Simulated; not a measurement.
Competing defect configurations in cubic perovskite CaTiO3, charge 0

Calculated with an electronic-structure code (density functional theory, PAW, plane waves); no spin–orbit coupling unless a column names it. Supercell Ca8Ti8O24Al, charge 0, a = 7.683 Å, b = 7.683 Å, c = 7.683 Å, α = 90.00°, β = 90.00°, γ = 90.00°, the single k point (¼, ¼, ¼). All starts hold the same atoms, so total energies compare directly. Each was relaxed with PBEsol in a fixed cell.

Starts (places in fractions of the cell):
- start 1: Al started midway between two neighbours at (0.375, 0.375, 0.500)
- start 2: an added Al started as a split pair with an O atom at (0.250, 0.250, 0.500)
- start 3: Al started on an O site and O started in the widest void, 1.92 Å apart at the start at (0.250, 0.250, 0.500; 0.000, 0.250, 0.500)
- start 4: Al started at a second open point at (0.500, 0.750, 0.500)
- start 5: an added Al started as a split pair with a Ti atom at (0.250, 0.250, 0.250)
- start 6: Al started on a Ti site and Ti started in the widest void, 2.72 Å apart at the start at (0.250, 0.250, 0.250; 0.000, 0.250, 0.000)

Which start is likely to end lowest, and by about how much?

PBEsol: start 3, by 0.01 eV over the next.

```
  start  PBEsol energy above the lowest (eV)  moment (μB, PBEsol)    nearest atoms at the end (Å)
start 1                                 0.02                  3.0  O 1.74, O 1.77, O 1.79, O 1.91
start 2                                 0.09   1.0 (absolute 2.6)  O 1.74, O 1.78, O 1.79, O 1.92
start 3                                 0.00                  3.0  O 1.77, O 1.83, O 1.84, O 1.90
start 4                                 0.24   1.0 (absolute 2.8)  O 1.87, O 1.88, O 1.89, O 2.01
start 5                                 0.01                  1.0  O 1.84, O 1.88, O 1.91, O 1.97
start 6                                 0.12                  3.0  O 1.91, O 1.93, O 1.93, O 1.94
```

 The two lowest structures lie within 0.01 eV by PBEsol, inside the errors of such a cell. In start 3, start 5 an atom moved over 1.2 Å, so the end is another structure than the start's name says. The ends differ in spin, and semilocal functionals are unreliable for the order of spin states.

Nearest atoms count from the first placed atom, else from the first vacant site. Each end is a point of small forces, not tested as a minimum, and a lower structure may exist that no start reached. The ideal cubic host may itself distort, and open points of one kind can be equal by symmetry.

Time and hardware: 6 timed runs behind this (inputs of 41 atoms) needed 53 s to 5.4 min of wall time each (median 2.6 min), on 8 threads of various AMD EPYC, Arm Neoverse and Intel Xeon processors. Launch command: `dft run in.yaml --threads 8 --pin off --max-ram 13300MiB --runs-dir r --events-out ev --progress --plain`. The machines were shared, and the program was a development build.
